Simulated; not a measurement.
# The gap of SnO2 (Pnnm): a ladder of methods and an error budget, part 2 of 3

Aim: a best estimate of the quasiparticle gap of SnO2 (Pnnm), with each correction and its cost laid out.

Density functionals, hybrids, G0W0, plane waves, PAW. Known limits of the many-body steps: not at the basis limit; no spin-orbit coupling; coarse k mesh.

So far. Step 5 (r2SCAN): The gap stands +0.60 eV against PBE. Step 6 (HSE06): The gap stands +1.63 eV against PBE.

In doubt: masses and optical values from hybrid runs of this build are listed as unsure (step 12), which bears on the screening that GW takes from such a start.

## (7) PBE0

PBE0 differs from HSE06 by long-range exchange, so the pair shows what that tail is worth.

This step: DFT, PBE0, plane waves, PAW.

Contents of input.yaml:

```yaml
crystal:
  lattice:
    - [4.788004, 0.0, 0.0]
    - [0.0, 4.866582, 0.0]
    - [0.0, 0.0, 3.240898]
  atoms:
    - { symbol: Sn, position: [0.5, 0.5, 0.5] }
    - { symbol: Sn, position: [0.0, 0.0, 0.0] }
    - { symbol: O, position: [0.291855, 0.321042, 0.0] }
    - { symbol: O, position: [0.791855, 0.178958, 0.5] }
    - { symbol: O, position: [0.208145, 0.821042, 0.5] }
    - { symbol: O, position: [0.708145, 0.678958, 0.0] }
kpoints:
  mp_grid: { grid: [4, 4, 4] }
  band_path:
    path:
      - [0.0, 0.0, 0.0]
      - [0.5, 0.0, 0.0]
      - [0.5, 0.5, 0.0]
      - [0.0, 0.5, 0.0]
      - [0.0, 0.0, 0.5]
      - [0.5, 0.0, 0.5]
      - [0.5, 0.5, 0.5]
      - [0.0, 0.5, 0.5]
      - [0.05, 0.0, 0.0]
    npoints: 1
hamiltonian:
  xc: pbe0
scf:
  occupations: { method: fixed }
  n_extra_bands: 6
output:
  forces: true
  stress: true
  eigenvalues: true
```

Run with:

```sh
$ dft run input.yaml --threads 3 --pin off --max-ram 64512MiB --backend cuda --events-out ev --progress --plain --runs-dir out --devices 1 --max-vram 24GiB  # rebuilt from the run's record
```

Numbers of over 12 decimals in the logs are rounded to 6 here.

What it wrote:

```text
[...]
GPUs: using 1 of 1 available (devices: 1).
[...]
GPU FFT provider: cuFFT
GPU libraries: cuBLAS 13.8.2, cuFFT 12.4.0, cuSOLVER 12.3.4
Crystal: 6 atoms, lattice volume = 75.517 Å³
Basis set: ecut = 420 eV, 1479 PW (Γ), exchange–correlation on 72×72×48 points (8 copies of the dense FFT grid, shifted against one another)
[...]
--- Band table (eV; the first three rows and the last of 27) ---
  k-point 0: bands = [... 22 lower, 6.0060, 6.3645, 6.3823, 6.9373, 10.0736, 15.4424, 15.5961, 15.7708, ... 2 higher]
  k-point 1: bands = [... 22 lower, 4.6314, 6.2175, 6.3115, 6.4872, 12.7948, 16.2719, 17.7781, 17.9110, ... 2 higher]
  k-point 2: bands = [... 22 lower, 5.3592, 5.3592, 5.7796, 5.7796, 15.4301, 15.4301, 19.1668, 19.1668, ... 2 higher]
  k-point 26: bands = [... 22 lower, 6.0813, 6.0813, 6.1769, 6.1769, 14.0286, 14.0286, 18.3078, 18.3078, ... 2 higher]
[key lines of the parts left out:]
Free energy (F): -14324.281289 eV
Fermi energy:    6.937307 eV
P = ⅓ Tr σ = -9.7651 GPa (-97.651 kbar)
```

Run time: 20 s. Hardware: 1 × NVIDIA H100 80GB HBM3 (shared by 3 runs) with 3 threads of AMD EPYC 7R13 (Zen 3), shared host; peak memory 2.2 GiB; 36 s of CPU time.

This step gave:

```
gap                  : 3.136 eV
valence top at       : Γ
conduction bottom at : Γ
least direct gap     : 3.136 eV
```

The gap stands +2.33 eV against PBE.

## (8) DDH-PBE0

Here the share of exact exchange is set once to one over ε∞ of the semilocal ground state, the screening that GW applies at long range.

This step: DFT, dielectric-dependent PBE0 (fraction 1/eps_inf of PBE), plane waves, PAW.

input.yaml: that of step 7 with these lines changed.

```diff
@@ -12,2 +12,3 @@
     - { symbol: O, position: [0.708145, 0.678958, 0.0] }
+  host: atoms
 kpoints:
@@ -27,3 +28,6 @@
 hamiltonian:
-  xc: pbe0
+  xc:
+    exchange: pbe
+    correlation: pbe
+    exx: { coeff: inverse_dielectric }
 scf:
```

What it wrote:

```text
[...]
the fraction of exact exchange is that of a crystal of Sn2O4
GPUs: using 1 of 1 available (devices: 1).
[...]
a weight of exact exchange comes from the crystal, and the text's number only plans the run
Solving k-mesh 4×4×4 for the fraction of exact exchange
[...]
--- Band table (eV; the first three rows and the last of 27) ---
  k-point 0: bands = [... 22 lower, 6.2909, 6.6774, 6.6935, 7.2609, 9.9368, 15.2456, 15.4328, 15.6043, ... 2 higher]
  k-point 1: bands = [... 22 lower, 4.9236, 6.5362, 6.6266, 6.8195, 12.6344, 16.0433, 17.5844, 17.7138, ... 2 higher]
  k-point 2: bands = [... 22 lower, 5.7058, 5.7058, 6.1212, 6.1212, 15.2136, 15.2136, 18.9658, 18.9658, ... 2 higher]
  k-point 26: bands = [... 22 lower, 6.4060, 6.4060, 6.5153, 6.5153, 13.8459, 13.8459, 18.1290, 18.1290, ... 2 higher]
[key lines of the parts left out:]
Free energy (F): -14323.070037 eV
Fermi energy:    7.260922 eV
P = ⅓ Tr σ = -8.1334 GPa (-81.334 kbar)
```

The job ended after 64 s (1 × NVIDIA H100 80GB HBM3 (shared by 3 runs) with 3 threads; peak memory 2.4 GiB; 1.7 min of CPU time).

Numbers from this step:

```
gap                     : 2.676 eV
valence top at          : Γ
conduction bottom at    : Γ
least direct gap        : 2.676 eV
exact-exchange fraction : 0.2036
```

The gap stands +1.87 eV against PBE; the share of exchange is 0.204, one over an ε∞ of 4.9.

## (9) Dielectric tensor

ε∞ sets how strongly the crystal screens. Perturbation theory gives it with local fields and without a sum over empty bands.

This step: dielectric response by perturbation theory, PBE, plane waves, PAW.

Contents of input.yaml:

```yaml
crystal:
  lattice:
    - [4.788004, 0.0, 0.0]
    - [0.0, 4.866582, 0.0]
    - [0.0, 0.0, 3.240898]
  atoms:
    - { symbol: Sn, position: [0.5, 0.5, 0.5] }
    - { symbol: Sn, position: [0.0, 0.0, 0.0] }
    - { symbol: O, position: [0.291855, 0.321042, 0.0] }
    - { symbol: O, position: [0.791855, 0.178958, 0.5] }
    - { symbol: O, position: [0.208145, 0.821042, 0.5] }
    - { symbol: O, position: [0.708145, 0.678958, 0.0] }
kpoints:
  mp_grid: { grid: [4, 4, 6] }
hamiltonian:
  xc: pbe
scf:
  occupations: { method: fixed }
dielectric: {}
```

What it wrote:

```text
GPUs: using 1 of 1 available (devices: 1).
[...]
GPU FFT provider: cuFFT
GPU libraries: cuBLAS 13.8.2, cuFFT 12.4.0, cuSOLVER 12.3.4
Crystal: 6 atoms, lattice volume = 75.517 Å³
Basis set: ecut = 420 eV, 1479 PW (Γ), exchange–correlation on 72×72×48 points (8 copies of the dense FFT grid, shifted against one another)
Bands: 32, of which v1, the nominal top of the filled ones, is band 26 counted from 1 (25 counted from 0)
Symmetry: 8 space group operations
k-points: 52 of 96 (irreducible under 1 space group operation, time reversal used)
[...]
GPU buffer pool allocated for 31104 grid points (all kernels)
[...]
SCF iter   1: F=—  HF=-14317.952265 eV  |F-HF|=—  |Δ(HF+E_count)|=         —  Δρ=1.35e-3  dr2=6.52e-4  ethr=1.77e-3  ⟨swp⟩=4.0  Hψ=6477  notcnv=0  defer=208
[...]
SCF iter   8: F=-14317.954499 eV  HF=-14317.954499 eV  |F-HF|=7.28e-12  |Δ(HF+E_count)|=  6.18e-11  Δρ=9.74e-8  dr2=7.09e-12  ethr=1.00e-12  ⟨swp⟩=9.3  Hψ=6678  notcnv=0
SCF 1 converged in 8 iterations: F = -14317.954499 eV  dr2 = 7.09e-12
[...]
the response reads at least the filled bands of the reference SCF and the lowest empty band at each k-point, and that SCF's band table does not vouch for those bands. The notice of the band table in this run's record says why
[...]
SCF converged after 8 iterations
Free energy (F): -14317.954499 eV
[...]
Internal energy: -14317.954499 eV  (E = F + TS)
E sigma→0 (E₀):  -14317.954499 eV
Fermi energy:    8.633884 eV
[...]
--- Band table (eV; the first three rows and the last of 52) ---
  k-point 0: bands = [... 22 lower, 7.5091, 8.0190, 8.0254, 8.6339, 9.4399, 14.3872, 14.7332, 14.8896, ... 2 higher]
  k-point 1: bands = [... 22 lower, 6.6858, 8.0094, 8.0474, 8.4886, 10.9315, 14.8211, 15.7694, 15.9147, ... 2 higher]
  k-point 2: bands = [... 22 lower, 6.5055, 7.7668, 7.8667, 7.9448, 12.9119, 15.0292, 17.2466, 17.7253, ... 2 higher]
  k-point 51: bands = [... 22 lower, 7.8083, 7.8083, 7.9780, 7.9780, 13.0739, 13.0739, 17.3417, 17.3417, ... 2 higher]
--- Dielectric response (ions clamped): 3 representative field directions + reference, inside a basis on a mesh of 640 k-points (Σ response iterations 18) ---
  ε∞ (high-frequency dielectric tensor):
        4.811599     0.000000     0.000000
        0.000000     4.818479     0.000000
        0.000000     0.000000     5.104475
  Born effective charges Z* (e; rows j = field, columns β = displacement):
    site 0:
         4.10578   -0.71930    0.00000
        -0.35525    4.22113    0.00000
         0.00000    0.00000    4.57441
    site 1:
         4.10578    0.71930    0.00000
         0.35525    4.22113    0.00000
[...]
site 2:
[...]
site 3:
[...]
site 4:
[...]
0.00000    0.00000   -2.28721
    site 5:
        -2.05289   -0.76131    0.00000
        -0.80875   -2.11057    0.00000
         0.00000    0.00000   -2.28721
  Z* charge neutrality: 7.767e-3 e pre-enforcement
  solved inside a basis spanned on kpoints, on 8×8×10 k-points transformed towards the longest dipole: ε∞ is read to err by 1.6e-2, Z* by 2.2e-2 e (field_mesh: kpoints solves on kpoints); Z* is corrected for what the basis lacks
```

The job ended after 23 s (1 × NVIDIA H100 80GB HBM3 (shared by 3 runs) with 3 threads; peak memory 2.1 GiB; 40 s of CPU time).

This step gave:

```yaml
stated_error_of_eps_infinity: 0.016
```

One over ε∞ averages 0.20, somewhat under the quarter of exact exchange in PBE0.

High-frequency dielectric tensor:

```
4.81 0.00 0.00
0.00 4.82 0.00
0.00 0.00 5.10
```

## (10) G0W0, 4×4×4 mesh, 171 empty bands, screening to 100 eV

Now the one-shot GW correction: screening in the RPA, then the self-energy of the levels asked for.

This step: G0W0 on PBE, plane waves, PAW.

input.yaml: that of step 9 with these lines changed.

```diff
@@ -13,3 +13,3 @@
 kpoints:
-  mp_grid: { grid: [4, 4, 6] }
+  mp_grid: { grid: [4, 4, 4] }
 hamiltonian:
@@ -18,2 +18,7 @@
   occupations: { method: fixed }
-dielectric: {}
+gw:
+  n_empty_bands: 171
+  ecut_chi: 100.0
+  qp_bands: [v2, c2]
+  qp_kpoints: band_edges
+  screening: { model: contour_deformation }
```

What it wrote:

```text
GPUs: using 1 of 1 available (devices: 1).
[...]
GPU FFT provider: cuFFT
GPU libraries: cuBLAS 13.8.2, cuFFT 12.4.0, cuSOLVER 12.3.4
Crystal: 6 atoms, lattice volume = 75.517 Å³
Basis set: ecut = 420 eV, 1479 PW (Γ)
Bands: 32, of which v1, the nominal top of the filled ones, is band 26 counted from 1 (25 counted from 0)
Symmetry: 8 space group operations
[...]
k-points: 27 of 64
[...]
8    28     14.4909   -14.8703    -4.5091   -20.6880  0.7840    15.9045    15.7995  root ?
[...]
26    25      7.9792   -26.5194     5.6550   -20.2359  0.7189     7.3327     7.3507  root
    26    26      7.9792   -26.5194     5.6550   -20.2359  0.7189     7.3327     7.3507  root
    26    27     13.0751   -13.4591    -4.0798   -18.6009  0.7899    14.1760    14.1371  root
    26    28     13.0751   -13.4591    -4.0798   -18.6009  0.7899    14.1760    14.1371  root
[key lines of the parts left out:]
SCF converged after 6 iterations
Free energy (F): -14317.945827 eV
Fermi energy:    8.635400 eV
```

It took 11 s on 1 × NVIDIA H100 80GB HBM3 (shared by 3 runs) with 3 threads; peak memory 1.3 GiB.

Numbers from this step:

| Property | Result |
| --- | --- |
| bands summed | 197 |
| RPA ε∞ on this mesh (eigenvalues) | 5.226, 5.457, 5.492 |
| plane waves in the screening matrix | 177 |
| G0W0 gap on the mesh | 1.938 eV |
| k of the valence top | 0, 0, 0 |
| k of the conduction bottom | 0, 0, 0 |
| starting gap on the mesh | 0.8051 eV |
| least direct G0W0 gap on the computed points | 1.938 eV |

The gap on the mesh goes from 0.81 eV to 1.94 eV, a correction of +1.13 eV. Between the two edge states, bare exchange in place of the xc potential would open the gap by 8.92 eV, and correlation takes back 7.79 eV.

## (11) G0W0, 4×4×4 mesh, 485 empty bands, screening to 200 eV

Another rung: the empty bands reach about as high as the screening cutoff, so the two stay in balance.

input.yaml: that of step 10 with these lines changed.

```diff
@@ -19,4 +19,4 @@
 gw:
-  n_empty_bands: 171
-  ecut_chi: 100.0
+  n_empty_bands: 485
+  ecut_chi: 200.0
   qp_bands: [v2, c2]
```

What it wrote:

```text
GPUs: using 1 of 1 available (devices: 1).
[...]
GPU FFT provider: cuFFT
GPU libraries: cuBLAS 13.8.2, cuFFT 12.4.0, cuSOLVER 12.3.4
Crystal: 6 atoms, lattice volume = 75.517 Å³
Basis set: ecut = 420 eV, 1479 PW (Γ)
Bands: 32, of which v1, the nominal top of the filled ones, is band 26 counted from 1 (25 counted from 0)
Symmetry: 8 space group operations
[...]
k-points: 27 of 64
[...]
GPU buffer pool allocated for 31104 grid points (all kernels)
[...]
SCF iter   1: F=—  HF=-14317.943911 eV  |F-HF|=—  |Δ(HF+E_count)|=         —  Δρ=1.30e-3  dr2=5.39e-4  ethr=1.77e-3  ⟨swp⟩=4.0  Hψ=3374  notcnv=0  defer=108
[...]
SCF iter   6: F=-14317.945827 eV  HF=-14317.945827 eV  |F-HF|=1.43e-9  |Δ(HF+E_count)|=   9.95e-8  Δρ=2.03e-6  dr2=2.66e-9  ethr=1.17e-10  ⟨swp⟩=7.1  Hψ=3890  notcnv=0
SCF 1 converged in 6 iterations: F = -14317.945827 eV  dr2 = 2.66e-9
[...]
G₀W₀ screening: q 1/27
[... further progress lines ...]
SCF converged after 6 iterations
Free energy (F): -14317.945827 eV
[...]
Internal energy: -14317.945827 eV  (E = F + TS)
E sigma→0 (E₀):  -14317.945827 eV
Fermi energy:    8.635400 eV
[...]
--- Band table (eV; the first three rows and the last of 27) ---
  k-point 0: bands = [... 22 lower, 7.5120, 8.0203, 8.0267, 8.6354, 9.4405, 14.3882, 14.7342, 14.8904, ... 2 higher]
  k-point 1: bands = [... 22 lower, 6.2264, 7.9153, 7.9868, 8.2553, 11.9786, 15.0521, 16.7399, 16.8529, ... 2 higher]
  k-point 2: bands = [... 22 lower, 7.2096, 7.2096, 7.6004, 7.6004, 14.2857, 14.2857, 18.0738, 18.0738, ... 2 higher]
  k-point 26: bands = [... 22 lower, 7.8099, 7.8099, 7.9792, 7.9792, 13.0751, 13.0751, 17.3423, 17.3423, ... 2 higher]
[...]
0    25      8.0267   -26.2371     4.7704   -20.6703  0.7218     7.1917     7.2302  root
     0    26      8.6354   -26.4294     4.7515   -20.8497  0.7278     7.7763     7.8072  root
     0    27      9.4405   -15.1814    -2.9863   -18.5237  0.7955     9.7987     9.7964  root
     0    28     14.3882   -12.4348    -4.9173   -18.0933  0.7678    15.1437    15.1293  root
     1    25      7.9868   -26.4386     4.9021   -20.6979  0.7202     7.1104     7.1480  root
     1    26      8.2553   -26.4254     5.2337   -20.2714  0.7177     7.3042     7.3350  root
     1    27     11.9786   -15.9156    -3.6558   -20.2625  0.7773    12.6843    12.6697  root
     1    28     15.0521   -14.1111    -5.1826   -20.2457  0.7505    16.0292    16.0041  root
     2    25      7.6004   -26.1498     5.3513   -19.8414  0.7093     6.6032     6.6434  root
     2    26      7.6004   -26.1498     5.3513   -19.8414  0.7093     6.6032     6.6434  root
     2    27     14.2857   -14.8326    -4.8375   -20.6067  0.7609    15.2537    15.2223  root ?
     2    28     14.2857   -14.8326    -4.8375   -20.6067  0.7609    15.2537    15.2223  root ?
     3    25      8.0496   -26.3317     4.8121   -20.7141  0.7215     7.2034     7.2441  root ?
     3    26      8.3346   -26.3628     5.0825   -20.3902  0.7205     7.4101     7.4446  root ?
     3    27     10.7839   -16.0028    -3.0585   -19.5477  0.7832    11.2754    11.2702  root
     3    28     13.9424   -13.3357    -4.6388   -18.7204  0.7689    14.7054    14.6882  root
     4    25      7.9303   -26.3551     4.9342   -20.5595  0.7190     7.0372     7.0690  root
     4    26      8.2222   -26.5432     5.0697   -20.5839  0.7202     7.3040     7.3326  root
     4    27     12.4440   -15.4516    -3.9374   -20.1176  0.7753    13.1911    13.1727  root
     4    28     14.7662   -14.5439    -5.0500   -20.5354  0.7508    15.7318    15.7077  root
     6    25      8.0873   -26.3710     4.9101   -20.6176  0.7205     7.2054     7.2439  root
     6    26      8.0873   -26.3710     4.9101   -20.6176  0.7205     7.2054     7.2439  root
     6    27     12.6606   -15.0584    -3.9851   -19.7413  0.7734    13.3734    13.3584  root
     6    28     12.6606   -15.0584    -3.9851   -19.7413  0.7734    13.3734    13.3584  root
     8    25      8.0366   -26.8143     4.4000   -21.6324  0.7311     7.2236     7.2547  root
     8    26      8.0366   -26.8143     4.4000   -21.6324  0.7311     7.2236     7.2547  root
     8    27     14.4909   -14.8703    -4.8852   -20.6880  0.7842    15.4862    15.4233  root
     8    28     14.4909   -14.8703    -4.8852   -20.6880  0.7842    15.4862    15.4233  root
[...]
16    27     13.4672   -14.6851    -4.4814   -19.9796  0.7694    14.3035    14.2802  root ?
    16    28     13.4672   -14.6851    -4.4814   -19.9796  0.7694    14.3035    14.2802  root ?
[...]
18    27     12.5033   -14.9157    -3.9720   -19.5673  0.7751    13.1969    13.1829  root
    18    28     12.5033   -14.9157    -3.9720   -19.5673  0.7751    13.1969    13.1829  root
    22    25      8.0864   -26.4927     5.1464   -20.4498  0.7179     7.1552     7.1899  root
    22    26      8.0864   -26.4927     5.1464   -20.4498  0.7179     7.1552     7.1899  root
    22    27     13.4482   -14.6920    -4.4735   -19.9763  0.7727    14.2859    14.2590  root ?
    22    28     13.4482   -14.6920    -4.4735   -19.9763  0.7727    14.2859    14.2590  root ?
    26    25      7.9792   -26.5194     5.3561   -20.2359  0.7148     7.0104     7.0519  root
    26    26      7.9792   -26.5194     5.3561   -20.2359  0.7148     7.0104     7.0519  root
    26    27     13.0751   -13.4591    -4.4057   -18.6009  0.7868    13.8307    13.8113  root
    26    28     13.0751   -13.4591    -4.4057   -18.6009  0.7868    13.8307    13.8113  root
```

Elapsed: 40 s, on 1 × NVIDIA H100 80GB HBM3 (shared by 3 runs) with 3 threads; peak memory 2.6 GiB; 64 s of CPU time.

Numbers from this step:

- bands summed: 511
- RPA ε∞ on this mesh (eigenvalues): 5.179, 5.409, 5.441
- plane waves in the screening matrix: 495
- q-points in the mesh: 64
- G0W0 gap on the mesh: 1.989 eV
- k of the valence top: 0, 0, 0
- k of the conduction bottom: 0, 0, 0
- starting gap on the mesh: 0.8051 eV
- Z at the valence top: 0.7278
- Z at the conduction bottom: 0.7955
- least direct G0W0 gap on the computed points: 1.989 eV

Against the run with 4×4×4 mesh, 171 empty bands, screening to 100 eV, the gap moves by +0.05 eV.

Limits: finite bands, cutoff and mesh; no spin-orbit coupling; coarse k mesh. v1 is the top filled band, c1 the lowest empty one. The levels before and after the correction (eV, zero at the valence-band top of each column):

|  | conduction bottom | valence top |
| --- | --- | --- |
| Kohn-Sham | 0.81 | 0.00 |
| G0W0 | 1.99 | 0.00 |

|  | level | occupation | energy (eV) |
| --- | --- | --- | --- |
| Kohn-Sham | Γ v2 | 2 | -0.609 |
| Kohn-Sham | Γ v1 | 2 | 0.000 |
| Kohn-Sham | Γ c1 | 0 | 0.805 |
| Kohn-Sham | Γ c2 | 0 | 5.753 |
| G0W0 | Γ v2 | 2 | -0.577 |
| G0W0 | Γ v1 | 2 | 0.000 |
| G0W0 | Γ c1 | 0 | 1.989 |
| G0W0 | Γ c2 | 0 | 7.322 |

How the two edges are built up, in eV (the quasiparticle level is the starting level plus Σx plus Σc less Vxc):

| run | edge | start | Σx | Σc | Vxc | Z | QP |
| --- | --- | --- | --- | --- | --- | --- | --- |
| 197 bands | valence top | 8.64 | -26.43 | 5.07 | -20.85 | 0.73 | 8.13 |
| 197 bands | conduction bottom | 9.44 | -15.18 | -2.72 | -18.52 | 0.80 | 10.07 |
| 511 bands | valence top | 8.64 | -26.43 | 4.75 | -20.85 | 0.73 | 7.81 |
| 511 bands | conduction bottom | 9.44 | -15.18 | -2.99 | -18.52 | 0.80 | 9.80 |

## (12) G0W0@HSE06, 4×4×4 mesh, 485 empty bands, screening to 200 eV

One-shot GW remembers its start. Another functional's orbitals and levels show by how much.

This step: G0W0 on HSE06, plane waves, PAW.

input.yaml: that of step 11 with these lines changed.

```diff
@@ -15,3 +15,3 @@
 hamiltonian:
-  xc: pbe
+  xc: hse06
 scf:
```

What it wrote:

```text
GPUs: using 1 of 1 available (devices: 1).
[...]
GPU FFT provider: cuFFT
GPU libraries: cuBLAS 13.8.2, cuFFT 12.4.0, cuSOLVER 12.3.4
Crystal: 6 atoms, lattice volume = 75.517 Å³
Basis set: ecut = 420 eV, 1479 PW (Γ)
Bands: 32, of which v1, the nominal top of the filled ones, is band 26 counted from 1 (25 counted from 0)
Symmetry: 8 space group operations
[...]
k-points: 27 of 64
[...]
1    27     12.4377   -15.0290    -3.6754   -19.2881  0.8244    13.0238    13.0214  root
     1    28     15.8869   -13.4507    -4.7904   -18.8629  0.8070    16.5134    16.5088  root
[...]
26    25      6.5840   -26.5391     4.6394   -21.6671  0.7712     6.3507     6.3514  root
    26    26      6.5840   -26.5391     4.6394   -21.6671  0.7712     6.3507     6.3514  root
    26    27     13.6633   -12.7467    -4.2291   -17.5064  0.8329    14.1960    14.1939  root
    26    28     13.6633   -12.7467    -4.2291   -17.5064  0.8329    14.1960    14.1939  root
[key lines of the parts left out:]
Free energy (F): -14325.403783 eV
Fermi energy:    7.337955 eV
```

It took 87 s on 1 × NVIDIA H100 80GB HBM3 (shared by 3 runs) with 3 threads; peak memory 3 GiB.

Numbers from this step:

```yaml
bands_summed: 511
rpa_eps_infinity_on_this_mesh_eigenvalues: 3.537, 3.566, 3.928
plane_waves_in_the_screening_matrix: 495
g0w0_gap_on_the_mesh: 2.993 eV
k_of_the_valence_top: 0, 0, 0
k_of_the_conduction_bottom: 0, 0, 0
starting_gap_on_the_mesh: 2.427 eV
least_direct_g0w0_gap_on_the_computed_points: 2.993 eV
```

Against the run with 4×4×4 mesh, 485 empty bands, screening to 200 eV on PBE, the gap moves by +1.00 eV, while the start moved by +1.62 eV.

(Part 2 of 3 ends here.)

[Paths, hosts, dates, memory and timing lines, banners, echoed tables and standing remarks are left out of the program output.]

[Logs are printed without paths, hosts, clocks, repeated set-up lines and the standing remarks that a program may print on its own settings, such as how far it seeks lower states.]

[Runs of the session that timed out or met a known fault of the program may be left out.]

[Cells called generated may have been cut or substituted from an entry of the Crystallography Open Database or the Materials Project.]

[Hosts, paths, dates, database ids (printed as entryN), source tags and the programs' standing remarks are cut or masked in the printed files.]
